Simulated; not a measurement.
All numbers below come from an electronic-structure code, DFT PBE, scalar-relativistic, plane waves, PAW. All cells share a 420 eV cutoff and Γ-centred k meshes spaced at most about 0.3 Å⁻¹ (about 0.25 or finer for metals, 2π included). No spin polarisation.

Each guess is relaxed in cell and atoms at zero pressure, on a coarse mesh first where it starts far from rest and then on a converged one. The steps can't lower the symmetry of the start, but it can rise. Energies are static (0 K, no zero-point motion).

Two unrelaxed guesses for ScSi₂O₃:

A.

```xyz
6
Lattice="4.2124 0.0000 0.0000 -2.1062 3.6481 0.0000 0.0000 0.0000 5.7046" Properties=species:S:1:pos:R:3 pbc="T T T"
Sc    0.0000    0.0000    2.8523
Si    0.0000    2.4321    2.8523
Si    2.1062    1.2160    2.8523
O     1.7443    0.0000    2.8523
O    -0.8722    1.5106    2.8523
O     1.2341    2.1375    2.8523
```

B.

```xyz
6
Lattice="3.1728 0.0000 0.0000 0.0000 3.1728 0.0000 0.0000 0.0000 6.7468" Properties=species:S:1:pos:R:3 pbc="T T T"
Sc    0.0000    0.0000    4.1948
Si    1.5864    1.5864    4.9693
Si    0.0000    0.0000    1.7870
O     1.5864    0.0000    6.7458
O     0.0000    1.5864    6.7458
O     1.5864    1.5864    2.5445
```

Question: Which guess leads to the lower structure, and by how much?

Answer: B ends lower, by 157 meV/atom. A: P-62m at 14.6 Å³/atom → P-62m at 13.4 Å³/atom; B: P4mm at 11.3 Å³/atom → P4mm at 13.5 Å³/atom. Counting O atoms around Sc and Si (those within 1.25 times the shortest such distance or 1.15 times the sum of covalent radii), the end of A has Sc 3, Si 3 and the end of B has Sc 4, Si 4. End of A. Conventional cell: a = 5.757 Å, c = 2.801 Å. Sc has 3 O at 2.03 Å and 2 Sc at 2.80 Å; around Si lie 3 O at 1.87 Å; around O lie 2 Si at 1.87 Å and 1 Sc at 2.03 Å. End of B. Conventional cell: a = 3.207 Å, c = 7.887 Å. Around Sc lie 4 O at 2.27 Å and 1 Si at 2.78 Å; Si on its first site has 4 O at 2.03 Å; O on a site of symmetry 2mm is surrounded by 2 Si at 1.83 Å, 2 Si at 2.03 Å and 4 O at 2.27 Å; 2 more sites not described.

Ends held by symmetry can be saddle points. Neither end is the lowest form computed: that has space group R-3m (No. 166) and lies 282 meV/atom below the better end. No dispersion correction is applied, so the spacing and binding between layers, chains or molecules are poorly described (P4mm), and this can change margins and order among such cells. In P4mm, P-62m an odd number of electrons in the primitive cell allows no gap without spin; a larger cell or a magnetic state could open one. A magnetic state wasn't ruled out in cells without spin, among them P4mm, P-62m. Some types were kept out of the candidates beforehand, so the set may lack a known form.
